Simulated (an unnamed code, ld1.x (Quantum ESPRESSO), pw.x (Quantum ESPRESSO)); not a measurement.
# Br (Z = 35): does the TM potential hold in the solid?

```json
{
 "Element": "Br (Z = 35)",
 "Generator": "ld1.x (Quantum ESPRESSO) 7.5",
 "Type": "norm-conserving Troullier–Martins (Kleinman–Bylander form)",
 "Functional": "LDA (PW92)",
 "Relativity": "scalar-relativistic",
 "Frozen core": "[Ar] 3d10",
 "Valence charge": "7",
 "Reference configuration": "4s2 4p3 (charge +2)",
 "Partial waves": "4s (bound): rc 1.35 bohr; 4p (bound): rc 2.50 bohr; 4d channel at -0.1 Ry: rc 1.55 bohr",
 "Local potential": "all-electron potential smoothed inside 1.25 bohr (lloc = -2)",
 "Core correction": "Bessel-smoothed model core inside 1.35 bohr"
}
```

Crystal test: fcc Br in pw.x 7.5, no spin, 13³ k-points, Fermi–Dirac smearing 0.01 Ry, cutoffs 85/340 Ry. The lattice is a test structure that the element need not adopt, and mesh and smearing are coarse.

pw.x input:

```
&control
  calculation='scf', prefix='x', pseudo_dir='./', outdir='./tmp', tstress=.true., disk_io='none'
/
&system
  ibrav=0, nat=1, ntyp=1, ecutwfc=85, ecutrho=340, nbnd=11,
  occupations='smearing', smearing='fd', degauss=0.01
/
&electrons
  conv_thr=1e-09, mixing_beta=0.4, electron_maxstep=70
/
ATOMIC_SPECIES
Br 1.0 Br.UPF
CELL_PARAMETERS angstrom
  0.00000000 2.25949894 2.25949894
  2.25949894 0.00000000 2.25949894
  2.25949894 2.25949894 0.00000000
ATOMIC_POSITIONS crystal
Br 0.0000 0.0000 0.0000
K_POINTS automatic
13 13 13 0 0 0
```

```bash
pw.x < Br.scf.in > Br.scf.out
```

**Question.** How does the run end?

**Answer.** It converges; the pressure is -0.76 GPa against -0.01 GPa from all-electron LAPW. This is a poor potential for the solid. The log shows:

```
     scf convergence threshold =      1.0E-09
     Exchange-correlation= PW
     number of k points=    84  Fermi-Dirac smearing, width (Ry)=  0.0100
     iteration #  1     ecut=    85.00 Ry     beta= 0.40
     total energy              =     -35.63959215 Ry
     estimated scf accuracy    <       0.52366652 Ry
     iteration #  2     ecut=    85.00 Ry     beta= 0.40
     total energy              =     -35.62607871 Ry
     estimated scf accuracy    <       0.07333495 Ry
     iteration #  3     ecut=    85.00 Ry     beta= 0.40
     total energy              =     -35.64029406 Ry
     estimated scf accuracy    <       0.00009312 Ry
     iteration #  4     ecut=    85.00 Ry     beta= 0.40
     total energy              =     -35.64031401 Ry
     estimated scf accuracy    <       0.00006851 Ry
     [... 2 iterations left out ...]
     iteration #  7     ecut=    85.00 Ry     beta= 0.40
     total energy              =     -35.64032226 Ry
     estimated scf accuracy    <       0.00000001 Ry
     iteration #  8     ecut=    85.00 Ry     beta= 0.40
     total energy              =     -35.64032226 Ry
     estimated scf accuracy    <       0.00000002 Ry
     iteration #  9     ecut=    85.00 Ry     beta= 0.40
     total energy              =     -35.64032225 Ry
     estimated scf accuracy    <          7.2E-09 Ry
     iteration # 10     ecut=    85.00 Ry     beta= 0.40
     the Fermi energy is     5.5388 ev
!    total energy              =     -35.64032225 Ry
     estimated scf accuracy    <          1.7E-10 Ry
     smearing contrib. (-TS)   =      -0.00587872 Ry
     The total energy is F=E-TS. E is the sum of the following terms:
     one-electron contribution =       3.12485740 Ry
     hartree contribution      =       2.09237190 Ry
     xc contribution           =     -14.54406551 Ry
     ewald contribution        =     -26.30760732 Ry
     convergence has been achieved in  10 iterations
          total   stress  (Ry/bohr**3)                   (kbar)     P=       -7.58
     Message from routine punch:
     Nothing written, as per user request (disk_io='none')
```

Time and hardware: one of the runs behind this took 1.6 s (wall time) on one thread of Arm Neoverse V1. The host was shared with other jobs.
